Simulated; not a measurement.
# Cr2CoO4 (P-42m) at 3 levels of theory

One geometry, relaxed with PBE; plane waves with PAW potentials, scalar-relativistic. Collinear spin, ending at 3.0 μB a primitive cell. +U rows take U_eff Cr 3.70 eV, Co 3.32 eV on the d shells. Gaps are the least over mesh and band path; pressure is positive in compression.

```cif
data_structure
_symmetry_space_group_name_H-M 'P-42m'
_symmetry_Int_Tables_number 111
_cell_length_a 4.5541
_cell_length_b 4.5541
_cell_length_c 4.1365
_cell_angle_alpha 90.000
_cell_angle_beta 90.000
_cell_angle_gamma 90.000
_cell_volume 85.79
loop_
_atom_site_label
_atom_site_type_symbol
_atom_site_symmetry_multiplicity
_atom_site_Wyckoff_symbol
_atom_site_fract_x
_atom_site_fract_y
_atom_site_fract_z
_atom_site_occupancy
Cr1 Cr 2 f 0.00000 0.50000 0.50000 1
Co1 Co 1 a 0.00000 0.00000 0.00000 1
O1 O 4 n 0.75848 0.75848 0.27616 1
```

```csv
level,cutoff (eV),k mesh,gap (eV),pressure (GPa),largest moment (μB)
PBE,420,8×8×8,0,0.0,2.05
```

**Question.** What comes out on the same cell with r2SCAN, PBE+U?

**Answer.**
```json
{"level": "r2SCAN", "cutoff (eV)": "500", "k mesh": "8×8×8", "gap (eV)": "0", "pressure (GPa)": "0.1", "largest moment (μB)": "2.23"}
{"level": "PBE+U", "cutoff (eV)": "420", "k mesh": "8×8×8", "gap (eV)": "0", "pressure (GPa)": "10.5", "largest moment (μB)": "2.35"}
```

The state reached may not be the lowest one.

It was reached by relaxing an invented guess, and it needn't be the stable form of this composition.

Cost: 5 of the runs behind this (inputs of 7 atoms) needed 75 s to 13 min of wall time each (median 8 min), on one thread of Arm Neoverse V1. Of these: PBE cell relaxation (2 runs), 75 s to 9.5 min each; PBE+U single point, 8 min; r2SCAN single point, 13 min. The times give a sense of scale, and aren't a controlled comparison. The hosts were shared, and the program was a development build.
